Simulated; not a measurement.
Theory: DFT PBE, scalar-relativistic, plane waves, PAW. Cutoff 420 eV, Γ-centred meshes of about 0.25 Å⁻¹ or finer for metals and 0.3 Å⁻¹ for insulators (2π included), Gaussian smearing. No spin polarisation.

Temperature and zero-point effects are left out.

Compare these two cells of Sb3S5, each relaxed at this level.

A.

Space group P-3m1 (No. 164). a = 3.862 Å, b = 3.862 Å, c = 17.153 Å, α = 90.00°, β = 90.00°, γ = 120.00°
```json
{"atom": "Sb", "site": "1b", "symmetry": "-3m.", "x": "0.0000", "y": "0.0000", "z": "0.5000"}
{"atom": "Sb", "site": "2d", "symmetry": "3m.", "x": "0.3333", "y": "0.6667", "z": "0.1078"}
{"atom": "S", "site": "2d", "symmetry": "3m.", "x": "0.6667", "y": "0.3333", "z": "0.5872"}
{"atom": "S", "site": "2d", "symmetry": "3m.", "x": "0.6667", "y": "0.3333", "z": "0.1930"}
{"atom": "S", "site": "1a", "symmetry": "-3m.", "x": "0.0000", "y": "0.0000", "z": "0.0000"}
```

B.

Space group P4mm (No. 99). a = 6.612 Å, b = 6.612 Å, c = 5.790 Å, α = 90.00°, β = 90.00°, γ = 90.00°
```tsv
atom	site	symmetry	x	y	z
Sb	1b	4mm	0.5000	0.5000	0.9957
Sb	2c	2mm.	0.5000	0.0000	0.6627
S	4d	..m	0.7645	0.7645	0.8812
S	1b	4mm	0.5000	0.5000	0.3997
```

Question: Which is lower in energy, and by how much?

Answer: A is lower, by 135 meV/atom. A has space group P-3m1 (No. 164), 27.7 Å³/atom and no gap on its mesh; B has space group P4mm (No. 99), 31.6 Å³/atom and no gap. Counting S atoms around Sb (those within 1.25 times the shortest such distance or 1.15 times the sum of covalent radii; a plus sign parts nearer from farther groups; a slash parts the counts of unlike sites), A has Sb 6 and B has Sb 4/1+4. Both come from trial cells of a structure search.

No dispersion correction is applied, so the spacing and binding between layers, chains or molecules are poorly described (P-3m1, P4mm), and this can change margins and order among such cells. Spin–orbit coupling, which can matter for Sb, is left out. In P-3m1, P4mm an odd number of electrons in the primitive cell allows no gap without spin; a larger cell or a magnetic state could open one. With atoms moved at random, A came back. B had no clear such test and can be a saddle point.

Wall-clock times, where recorded: PBE cell relaxation (2 runs, 8 atoms), 1.7 to 7.8 min each on one thread; PBE phonon run, 23 min on 3 threads. They ran on Intel Xeon at 2.5 GHz (Skylake/Cascade Lake). Launch command of the longest: `dft run input.yaml --threads 3 --pin off --max-ram 7680MiB --backend cpu --events-out ev --progress --plain --runs-dir out`. The times give a sense of scale, and aren't a controlled comparison. The hosts were shared, so the times are rough. The program was a development build.
